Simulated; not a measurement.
Theory: DFT PBE, scalar-relativistic, plane waves, PAW. The screen uses 420 eV, coarse Γ-centred meshes (up to 0.6 Å⁻¹ on the start cell), Gaussian smearing of 0.2 eV, tolerances of 0.08 eV/Å and 0.8 GPa and 16 steps at most, with the symmetry of each start kept. No spin polarisation. Energies are free energies per atom, good to about 0.1 eV/atom between metallic cells, end volumes are rough, and groups of ends are read at 0.1 Å.

Two unrelaxed guesses for NaAg2:

A.

```cif
data_structure
_symmetry_space_group_name_H-M 'P4_2/mnm'
_symmetry_Int_Tables_number 136
_cell_length_a 5.3903
_cell_length_b 5.3903
_cell_length_c 4.8793
_cell_angle_alpha 90.000
_cell_angle_beta 90.000
_cell_angle_gamma 90.000
_cell_volume 141.77
loop_
_atom_site_label
_atom_site_type_symbol
_atom_site_symmetry_multiplicity
_atom_site_Wyckoff_symbol
_atom_site_fract_x
_atom_site_fract_y
_atom_site_fract_z
_atom_site_occupancy
Na1 Na 2 b 0.00000 0.00000 0.50000 1
Ag1 Ag 4 g 0.81509 0.18491 0.00000 1
```

B.

```cif
data_structure
_symmetry_space_group_name_H-M 'P-3m1'
_symmetry_Int_Tables_number 164
_cell_length_a 3.3898
_cell_length_b 3.3898
_cell_length_c 6.0500
_cell_angle_alpha 90.000
_cell_angle_beta 90.000
_cell_angle_gamma 120.000
_cell_volume 60.21
loop_
_atom_site_label
_atom_site_type_symbol
_atom_site_symmetry_multiplicity
_atom_site_Wyckoff_symbol
_atom_site_fract_x
_atom_site_fract_y
_atom_site_fract_z
_atom_site_occupancy
Na1 Na 1 a 0.00000 0.00000 0.00000 1
Ag1 Ag 2 d 0.33333 0.66667 0.23993 1
```

Question: Which is lower as given, and which after relaxing?

Answer: As given, A is lower by 0.37 eV/atom. Relaxed, B is lower by 0.50 eV/atom, so the order turns round. A goes from P4_2/mnm at 23.6 Å³/atom to P4_2/mnm at 28.7 Å³/atom and gains 0.11 eV/atom. B goes from P-3m1 at 20.1 Å³/atom to P-3m1 at 19.7 Å³/atom and gains 0.98 eV/atom. The closest pair in A goes from Na–Ag at 2.40 Å to Ag–Ag at 2.65 Å. The closest pair in B goes from Na–Ag at 2.44 Å to Ag–Ag at 2.97 Å. At the end: counting all near atoms (those within 1.25 times the shortest distance at each site; a plus sign parts nearer from farther groups), A has Na 2+4, Ag 2+2 and B has Na 12, Ag 12.

Time and hardware: of two of the runs behind this (PBE cell relaxation; inputs of 3 to 6 atoms), the shorter took 30 s of wall time and the longer 45 s, on one thread of Arm Neoverse N1. Launch command: `dft run input.yaml --threads 1 --pin off --max-ram 2560MiB --backend cpu --events-out ev --progress --plain --runs-dir out`. The hosts were shared, and the program was a development build.
